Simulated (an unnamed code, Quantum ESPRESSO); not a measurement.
# blue phosphorene, layer by layer, part 2 of 7

Aim: screening, gap and ionisation potential of blue phosphorene against the number of layers.

Quantum ESPRESSO 7.5; plane-wave DFT, PBE, PseudoDojo norm-conserving pseudopotentials; geometry by the unnamed code with PAW datasets.

So far. Step 2 (Relaxation with the unnamed code, 1 layer): Little changed from the start: no atom moved by 0.005 Å and no cell edge by 0.1 %.

## (3) SCF with pw.x, 1 layer: no field

The zero-field run is the reference. tefield and dipfield are on already, so that all runs share k-points and boundary.

Level of this step: plane-wave DFT, PBE, PseudoDojo norm-conserving pseudopotentials (Quantum ESPRESSO 7.5).

File n1.f0.in:

```
&control
  prefix = 'n1.f0'
  outdir = './out'
  pseudo_dir = './pseudo'
  calculation = 'scf'
  tprnfor = .true.
  tefield = .true.
  dipfield = .true.
/
&system
  ibrav = 0
  nat = 2
  ntyp = 1
  ecutwfc = 36
  ecutrho = 144
  occupations = 'smearing'
  smearing = 'fd'
  degauss = 0.004
  edir = 3
  emaxpos = 0.97
  eopreg = 0.04
  eamp = 0.0
  nbnd = 9
/
&electrons
  conv_thr = 1e-09
  mixing_beta = 0.4
  electron_maxstep = 120
  mixing_mode = 'plain'
/
ATOMIC_SPECIES
  P   30.9738  P.dojo-sr-pbe-0.4.1-standard.upf
CELL_PARAMETERS angstrom
  3.27955982395267 0.00000000000000 -0.00000000000000
  -1.63977991197633 2.84018212077383 0.00000000000000
  -0.00000000000000 0.00000000000000 18.24000000000000
ATOMIC_POSITIONS crystal
  P   0.666666666667 0.333333333333 0.465956067227
  P   0.333333333333 0.666666666667 0.534043932773
K_POINTS automatic
  12 12 1 0 0 0
```

Launch:

```sh
$ OMP_NUM_THREADS=1 mpirun -n 2 pw.x -nk 2 -in n1.f0.in > n1.f0.out
```

What it wrote:

```text
Program PWSCF v.7.5 starts
[citation notice left out]

     Parallel version (MPI & OpenMP), running on       2 processor cores
     Number of MPI processes:                 2
     Threads/MPI process:                     1

     MPI processes distributed on     1 nodes
[...]
Current dimensions of program PWSCF are:
     Max number of different atomic species (ntypx) = 10
     Max number of k-points (npk) =  40000
     Max angular momentum in pseudopotentials (lmaxx) =  4
     Presently no symmetry can be used with electric field

     K-points division:     npool     =       2
     Subspace diagonalization in iterative solution of the eigenvalue problem:
     a serial algorithm will be used

     G-vector sticks info
     --------------------
     sticks:   dense  smooth     PW     G-vecs:    dense   smooth      PW
     Sum         379     379    121                33473    33473    6593

     Using Slab Decomposition

     bravais-lattice index     =            0
     lattice parameter (alat)  =       6.1975  a.u.
     unit-cell volume          =    1146.5241 (a.u.)^3
     number of atoms/cell      =            2
     number of atomic types    =            1
     number of electrons       =        10.00
     number of Kohn-Sham states=            9
     kinetic-energy cutoff     =      36.0000  Ry
     charge density cutoff     =     144.0000  Ry
     scf convergence threshold =      1.0E-09
     mixing beta               =       0.4000
     number of iterations used =            8  plain     mixing
     Exchange-correlation= PBE
                           (   1   4   3   4   0   0   0)

     celldm(1)=   6.197470  celldm(2)=   0.000000  celldm(3)=   0.000000
     celldm(4)=   0.000000  celldm(5)=   0.000000  celldm(6)=   0.000000

     crystal axes: (cart. coord. in units of alat)
               a(1) = (   1.000000   0.000000  -0.000000 )
               a(2) = (  -0.500000   0.866025   0.000000 )
               a(3) = (  -0.000000   0.000000   5.561722 )

     reciprocal axes: (cart. coord. in units 2 pi/alat)
               b(1) = (  1.000000  0.577350  0.000000 )
               b(2) = ( -0.000000  1.154701 -0.000000 )
               b(3) = (  0.000000  0.000000  0.179800 )

     PseudoPot. # 1 for P  read from file:
     ./pseudo/P.dojo-sr-pbe-0.4.1-standard.upf
     Pseudo is Norm-conserving + core correction, Zval =  5.0
     Generated using ONCVPSP code by D. R. Hamann
     Using radial grid of 1298 points,  6 beta functions with:
                l(1) =   0
                l(2) =   0
                l(3) =   1
                l(4) =   1
                l(5) =   2
                l(6) =   2

     atomic species   valence    mass     pseudopotential
     P                 5.00    30.97380     P ( 1.00)

     No symmetry found

   Cartesian axes

     site n.     atom                  positions (alat units)
         1        P      tau(   1) = (   0.5000000   0.2886751   2.5915181  )
         2        P      tau(   2) = (  -0.0000000   0.5773503   2.9702039  )

     number of k points=    74  Fermi-Dirac smearing, width (Ry)=  0.0040
                       cart. coord. in units 2pi/alat
        k(    1) = (   0.0000000   0.0000000   0.0000000), wk =   0.0138889
        k(    2) = (   0.0000000   0.0962250   0.0000000), wk =   0.0277778
        k(    3) = (   0.0000000   0.1924501   0.0000000), wk =   0.0277778
        k(    4) = (   0.0000000   0.2886751   0.0000000), wk =   0.0277778
        k(    5) = (   0.0000000   0.3849002   0.0000000), wk =   0.0277778
        k(    6) = (   0.0000000   0.4811252   0.0000000), wk =   0.0277778
        k(    7) = (   0.0000000  -0.5773503   0.0000000), wk =   0.0138889
        k(    8) = (   0.0833333   0.0481125   0.0000000), wk =   0.0277778
        k(    9) = (   0.0833333   0.1443376   0.0000000), wk =   0.0277778
        k(   10) = (   0.0833333   0.2405626   0.0000000), wk =   0.0277778
[...]
k(   74) = (  -0.5000000  -0.8660254   0.0000000), wk =   0.0138889

     Dense  grid:    33473 G-vectors     FFT dimensions: (  24,  24, 135)

     Initial potential from superposition of free atoms

     starting charge       9.9997, renormalised to      10.0000

     negative rho (up, down):  1.383E-04 0.000E+00

     Adding external electric field

     Computed dipole along edir(3) :
        Dipole               -0.0000 Ry au,         -0.0000 Debye
        Dipole field         -0.0000 Ry au,

        Potential amp.        0.0000 Ry
        Total length         33.0899 bohr

     Starting wfcs are    8 randomized atomic wfcs +    1 random wfcs

     Self-consistent Calculation

     iteration #  1     ecut=    36.00 Ry     beta= 0.40
     Davidson diagonalization with overlap
     ethr =  1.00E-02,  avg # of iterations =  5.6

     Threshold (ethr) on eigenvalues was too large:
     Diagonalizing with lowered threshold

     Davidson diagonalization with overlap
     ethr =  2.92E-04,  avg # of iterations =  2.5

     negative rho (up, down):  7.925E-05 0.000E+00

     Adding external electric field

     Computed dipole along edir(3) :
        Dipole               -0.0000 Ry au,         -0.0001 Debye
        Dipole field         -0.0000 Ry au,

        Potential amp.        0.0000 Ry
        Total length         33.0899 bohr

     total energy              =     -27.69760024 Ry
     estimated scf accuracy    <       0.03117216 Ry

     iteration #  2     ecut=    36.00 Ry     beta= 0.40
[...]
negative rho (up, down):  1.118E-05 0.000E+00

[...]
Dipole                0.0001 Ry au,          0.0004 Debye
[...]
total energy              =     -27.69635297 Ry
     estimated scf accuracy    <       0.00880626 Ry

     iteration #  3     ecut=    36.00 Ry     beta= 0.40
[...]
negative rho (up, down):  1.120E-06 0.000E+00

[...]
Dipole               -0.0007 Ry au,         -0.0017 Debye
[...]
total energy              =     -27.69681369 Ry
     estimated scf accuracy    <       0.00022297 Ry

     iteration #  4     ecut=    36.00 Ry     beta= 0.40
[...]
negative rho (up, down):  8.139E-07 0.000E+00

[...]
Dipole                0.0005 Ry au,          0.0012 Debye
[...]
total energy              =     -27.69686944 Ry
     estimated scf accuracy    <       0.00001478 Ry

     iteration #  5     ecut=    36.00 Ry     beta= 0.40
[...]
negative rho (up, down):  3.919E-07 0.000E+00

[...]
Dipole               -0.0011 Ry au,         -0.0027 Debye
[...]
total energy              =     -27.69686914 Ry
     estimated scf accuracy    <       0.00000578 Ry

     iteration #  6     ecut=    36.00 Ry     beta= 0.40
[...]
Dipole                0.0000 Ry au,          0.0001 Debye
[...]
total energy              =     -27.69686957 Ry
     estimated scf accuracy    <       0.00000447 Ry

     iteration #  7     ecut=    36.00 Ry     beta= 0.40
[...]
Dipole                0.0000 Ry au,          0.0000 Debye
[...]
total energy              =     -27.69687009 Ry
     estimated scf accuracy    <       0.00000012 Ry

     iteration #  8     ecut=    36.00 Ry     beta= 0.40
[...]
Dipole               -0.0000 Ry au,         -0.0000 Debye
[...]
total energy              =     -27.69687013 Ry
     estimated scf accuracy    <       0.00000001 Ry

     iteration #  9     ecut=    36.00 Ry     beta= 0.40
[...]
Dipole                0.0000 Ry au,          0.0000 Debye
[...]
End of self-consistent calculation

          k = 0.0000 0.0000 0.0000 (  4151 PWs)   bands (ev):

   -17.4914  -9.7801  -3.7804  -3.5003  -3.5003   0.3828   0.5228   0.5228
     1.9956

          k = 0.0000 0.0962 0.0000 (  4141 PWs)   bands (ev):

   -17.3796  -9.7060  -4.3845  -3.7483  -3.7151   0.2031   0.8387   1.2440
     2.1395

          k = 0.0000 0.1925 0.0000 (  4154 PWs)   bands (ev):

   -17.0464  -9.5297  -5.9692  -4.2838  -3.5497  -0.4653   1.4748   2.2275
     2.5383

          k = 0.0000 0.2887 0.0000 (  4162 PWs)   bands (ev):

   -16.5002  -9.5445  -7.2563  -4.8363  -3.4198  -1.1309   1.6425   1.9225
     3.0947

          k = 0.0000 0.3849 0.0000 (  4178 PWs)   bands (ev):

   -15.7631 -10.4095  -7.4196  -5.2774  -3.6460  -1.4459   0.7397   2.0287
     3.8803

          k = 0.0000 0.4811 0.0000 (  4186 PWs)   bands (ev):

   -14.9125 -11.6428  -6.8941  -5.5557  -4.2911  -1.4099   0.2597   1.9872
     3.3664

[...]
the Fermi energy is    -2.3973 ev

!    total energy              =     -27.69687013 Ry
     estimated scf accuracy    <          3.3E-10 Ry
     smearing contrib. (-TS)   =      -0.00000000 Ry
     internal energy E=F+TS    =     -27.69687013 Ry

     The total energy is F=E-TS. E is the sum of the following terms:
     one-electron contribution =    -146.63239455 Ry
     hartree contribution      =      74.57711102 Ry
     xc contribution           =      -8.13817007 Ry
     ewald contribution        =      52.49658347 Ry
     electric field correction =       0.00000000 Ry

     convergence has been achieved in   9 iterations

     Forces acting on atoms (cartesian axes, Ry/au):

     atom    1 type  1   force =     0.00000015    0.00000008   -0.00041232
     atom    2 type  1   force =    -0.00000015   -0.00000008    0.00041232

     Total force =     0.000583     Total SCF correction =     0.000010

[...]
=------------------------------------------------------------------------------=
   JOB DONE.
=------------------------------------------------------------------------------=
[key lines of the parts left out:]
Dipole field          0.0000 Ry au,
```

This step gave:

* free energy: -376.8351 eV
* Fermi energy: -2.397 eV
* dipole along the normal: 0 e·Å
* valence top, on the run's zero: -3.381 eV
* conduction bottom, on the run's zero: -1.446 eV
* gap by band count: 1.935 eV

The run needed 9 iterations to bring the estimated error under 1e-09 Ry; the largest force on any atom, held or free, is 0.01 eV/Å.

## (4) Potential by pp.x, 1 layer

plot_num = 11 writes the bare and Hartree potential. It leaves out exchange and correlation, which fade slowly, so it flattens close to the surface.

File n1.f0.pot.in:

```
&inputpp
  prefix = 'n1.f0'
  outdir = './out'
  filplot = 'n1.f0.pot.dat'
  plot_num = 11
/
```

Launch:

```sh
$ OMP_NUM_THREADS=1 mpirun -n 2 pp.x -in n1.f0.pot.in > n1.f0.pot.out
```

What it wrote:

```text
[banner, memory and clock lines left out]
Program POST-PROC v.7.5 starts

          URL

     ./out/n1.f0.save/

     IMPORTANT: XC functional enforced from input :
     Exchange-correlation= PBE
                           (   1   4   3   4   0   0   0)
     Any further DFT definition will be discarded
     Please, verify this is what you really want

     Adding external electric field

     Computed dipole along edir(3) :
        Dipole                0.0000 Ry au,          0.0000 Debye
        Dipole field          0.0000 Ry au,

        Potential amp.       -0.0000 Ry
        Total length         33.0899 bohr

     Calling punch_plot, plot_num =  11

     Adding external electric field

     Computed dipole along edir(3) :
        Dipole                0.0000 Ry au,          0.0000 Debye
        Dipole field          0.0000 Ry au,

        Potential amp.       -0.0000 Ry
        Total length         33.0899 bohr

     Writing data to file  n1.f0.pot.dat
     Message from routine chdens:
     namelist plot not found or invalid, exiting
```

This step gave:

```
slope of the potential above                                          : 4.29e-5 eV/Å
upper vacuum line continued to the top atoms, over the valence top    : 6.166 eV
slope of the potential below                                          : -3.45e-5 eV/Å
lower vacuum line continued to the bottom atoms, over the valence top : 6.166 eV
vacuum level at the upper face over the valence top of the mesh       : 6.166 eV
vacuum level at the lower face over the valence top of the mesh       : 6.166 eV
```

Electrostatic potential energy of an electron, with the sawtooth; zero at the highest filled level of the SCF mesh. Potential energy, planar mean against z:

z (Å), potential energy, planar mean (eV) and a bar from the least value:
```
        0        6.2 ##############################
        1        6.2 ##############################
        2        6.2 ##############################
        3        6.2 ##############################
        4        6.2 ##############################
        5        6.2 ##############################
        6        6.1 ##############################
        7        5.5 #############################
        8       -4.1 ##########
        9       -8.8 #
       10       -9.4 
       11        4.8 ###########################
       12        6.1 ##############################
       13        6.2 ##############################
       14        6.2 ##############################
       15        6.2 ##############################
       16        6.2 ##############################
       17        6.2 ##############################
       18        6.2 ##############################
```

## (5) SCF with pw.x, 1 layer: field 0.1 V/Å

eamp is the field in Hartree atomic units (1 a.u. = 51.42 V/Å). With dipfield on, it is the field in the vacuum beside an isolated sheet. The run starts from the density of the one before.

n1.f1.in, as its differences from the input of step 3:

```diff
@@ -1,3 +1,3 @@
 &control
-  prefix = 'n1.f0'
+  prefix = 'n1.f1'
   outdir = './out'
@@ -21,3 +21,3 @@
   eopreg = 0.04
-  eamp = 0.0
+  eamp = 0.00194469
   nbnd = 9
@@ -29,2 +29,3 @@
   mixing_mode = 'plain'
+  startingpot = 'file'
 /
```

Launch:

```sh
$ cp -r out/n1.f0.save out/n1.f1.save
$ OMP_NUM_THREADS=1 mpirun -n 2 pw.x -nk 2 -in n1.f1.in > n1.f1.out
```

What it wrote:

```text
[banner, memory and clock lines left out]
Program PWSCF v.7.5 starts
[...]
number of electrons       =        10.00
     number of Kohn-Sham states=            9
     kinetic-energy cutoff     =      36.0000  Ry
     charge density cutoff     =     144.0000  Ry
[...]
number of k points=    74  Fermi-Dirac smearing, width (Ry)=  0.0040
[...]
Dense  grid:    33473 G-vectors     FFT dimensions: (  24,  24, 135)
     The initial density is read from file :
[...]
Starting wfcs are    8 randomized atomic wfcs +    1 random wfcs
[...]
estimated scf accuracy    <       0.00252716 Ry
[...]
estimated scf accuracy    <       0.00856875 Ry
[...]
estimated scf accuracy    <       0.00000669 Ry
[...]
estimated scf accuracy    <       0.00000277 Ry
[...]
estimated scf accuracy    <       0.00000003 Ry
[...]
Computed dipole along edir(3) :
        Dipole                0.0364 Ry au,          0.0926 Debye
        Dipole field          0.0004 Ry au,
        E field amplitude [Ha a.u.]:  1.9447E-03
        Potential amp.        0.1023 Ry
        Total length         33.0899 bohr
[...]
the Fermi energy is    -2.3838 ev
!    total energy              =     -27.69694110 Ry
     estimated scf accuracy    <          1.0E-09 Ry
     smearing contrib. (-TS)   =      -0.00000000 Ry
     internal energy E=F+TS    =     -27.69694110 Ry
[...]
one-electron contribution =    -146.63198080 Ry
     hartree contribution      =      74.57673183 Ry
     xc contribution           =      -8.13814842 Ry
     ewald contribution        =      52.49658347 Ry
     electric field correction =      -0.00012717 Ry
     convergence has been achieved in   6 iterations
[...]
Total force =     0.000586     Total SCF correction =     0.000009
[...]
```

Read from the output:

| Property | Result |
| --- | --- |
| free energy | -376.8361 eV |
| Fermi energy | -2.384 eV |
| dipole along the normal | 0.01928 e·Å |
| valence top, on the run's zero | -3.367 eV |
| conduction bottom, on the run's zero | -1.432 eV |

## (6) Electrostatic potential, 1 layer

File n1.f1.pot.in:

```
&inputpp
  prefix = 'n1.f1'
  outdir = './out'
  filplot = 'n1.f1.pot.dat'
  plot_num = 11
/
```

Launch:

```sh
$ OMP_NUM_THREADS=1 mpirun -n 2 pp.x -in n1.f1.pot.in > n1.f1.pot.out
```

Read from the output:

```
slope of the potential above                                          : 0.1000 eV/Å
upper vacuum line continued to the top atoms, over the valence top    : 6.042 eV
slope of the potential below                                          : 0.09996 eV/Å
lower vacuum line continued to the bottom atoms, over the valence top : 6.292 eV
```

The slope in the vacuum is 0.100 eV/Å for an applied 0.10 V/Å, as it should be.

[end of part 2 of 7]

[Logs are printed without paths, hosts, clocks, repeated set-up lines and the standing remarks that a program may print on its own settings, such as how far it seeks lower states.]

[Hosts, paths, dates, database ids (printed as entryN), source tags and the programs' standing remarks are cut or masked in the printed files.]

[Maps of the electrostatic potential energy from the unnamed code leave out the sawtooth potential of an applied field or a dipole correction, so their vacuum need not be flat; planar profiles and work functions include it.]
